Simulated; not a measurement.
The calculation used DFT PBE, scalar-relativistic, plane waves, PAW. Settings: cutoff 420 eV, Γ-centred meshes spaced at most about 0.3 Å⁻¹, and about 0.25 Å⁻¹ or finer for metals (2π included), Gaussian smearing. No spin polarisation in the final relaxations.

All energies are static (0 K, no zero-point motion).

Compare these two cells of TeO, each relaxed at this level.

A.

Space group F-43m (No. 216). a = 5.520 Å, b = 5.520 Å, c = 5.520 Å, α = 90.00°, β = 90.00°, γ = 90.00°
```
atom  site  symmetry       x       y       z
  Te    4c      -43m  0.2500  0.2500  0.2500
   O    4a      -43m  0.0000  0.0000  0.0000
```

B.

Space group P4/mmm (No. 123). a = 3.062 Å, b = 3.062 Å, c = 3.279 Å, α = 90.00°, β = 90.00°, γ = 90.00°
| atom | site | symmetry | x | y | z |
| --- | --- | --- | --- | --- | --- |
| Te | 1a | 4/mmm | 0.0000 | 0.0000 | 0.0000 |
| O | 1d | 4/mmm | 0.5000 | 0.5000 | 0.5000 |

**Question.** Which is lower in energy, and by how much?

**Answer.** A is lower, by 59 meV/atom. A has the zinc blende type, space group F-43m (No. 216), 21.0 Å³/atom and no gap on its mesh; B has the tetragonally distorted caesium chloride type, space group P4/mmm (No. 123), 15.4 Å³/atom and no gap. Counting O atoms around Te (those within 1.25 times the shortest such distance or 1.15 times the sum of covalent radii; the shortest distance is added where it is long for a bond), A has Te 4 and B has Te 8 from 2.7 Å. The lower one is the more open, so pressure narrows the difference. Even the lower one lies +0.30 eV/atom against the reference forms of the elements (uncorrected), so neither is stable at this level. Both come from invented guesses. A third cell relaxed alike, in Pmma, lies 0.65 eV/atom below the lower of the two.

These runs have no spin–orbit coupling, which can matter for Te. Cells relaxed within their symmetry can be saddle points.

Time and hardware: 3 of the runs behind this (PBE cell relaxation; inputs of 2 to 4 atoms) took 21 s to 4.9 min of wall time each, on one thread of Intel Xeon at 2.7 GHz. Launch command: `dft run input.yaml --threads 1 --pin off --max-ram 2560MiB --backend cpu --events-out ev --progress --plain --runs-dir out`. The hosts were shared, so the times are rough. The program was a development build.
